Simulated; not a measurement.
All numbers below come from DFT PBE, scalar-relativistic, plane waves, PAW. All cells share a 420 eV cutoff and Γ-centred k meshes spaced at most about 0.3 Å⁻¹ (about 0.25 or finer for metals, 2π included). No spin polarisation.

Temperature and zero-point effects are left out.

Compare these two cells of Y2F3, each relaxed at this level.

1.

```cif
data_structure
_symmetry_space_group_name_H-M 'P4_2/mcm'
_symmetry_Int_Tables_number 132
_cell_length_a 5.5995
_cell_length_b 5.5995
_cell_length_c 5.2440
_cell_angle_alpha 90.000
_cell_angle_beta 90.000
_cell_angle_gamma 90.000
_cell_volume 164.42
loop_
_atom_site_label
_atom_site_type_symbol
_atom_site_symmetry_multiplicity
_atom_site_Wyckoff_symbol
_atom_site_fract_x
_atom_site_fract_y
_atom_site_fract_z
_atom_site_occupancy
Y1 Y 4 j 0.72683 0.27317 0.00000 1
F1 F 4 e 0.50000 0.00000 0.75000 1
F2 F 2 b 0.00000 0.00000 0.75000 1
```

2.

```cif
data_structure
_symmetry_space_group_name_H-M 'Pn-3m:1'
_symmetry_Int_Tables_number 224
_cell_length_a 5.5096
_cell_length_b 5.5096
_cell_length_c 5.5096
_cell_angle_alpha 90.000
_cell_angle_beta 90.000
_cell_angle_gamma 90.000
_cell_volume 167.25
loop_
_atom_site_label
_atom_site_type_symbol
_atom_site_symmetry_multiplicity
_atom_site_Wyckoff_symbol
_atom_site_fract_x
_atom_site_fract_y
_atom_site_fract_z
_atom_site_occupancy
Y1 Y 4 c 0.75000 0.75000 0.75000 1
F1 F 6 d 0.00000 0.50000 0.50000 1
```

Task: Which would you expect to be lower, and how large is the difference?

Result: Cell 1 is lower, by 74 meV/atom. Cell 1 has space group P4_2/mcm (No. 132), 16.4 Å³/atom and no gap on its mesh; cell 2 has space group Pn-3m (No. 224), 16.7 Å³/atom and no gap. In cell 1, Y is surrounded by 4 F at 2.38 Å and 2 F at 2.53 Å; around F on a site of symmetry 222 lie 4 Y at 2.38 Å, 2 F at 2.62 Å and 2 F at 2.80 Å; F on a site of symmetry -42m is surrounded by 4 Y at 2.53 Å, 2 F at 2.62 Å and 4 F at 2.80 Å. In cell 2, Y has 6 F at 2.39 Å; F is surrounded by 4 Y at 2.39 Å and 4 F at 2.75 Å. Both come from invented guesses.

Cells relaxed within their symmetry can be saddle points.
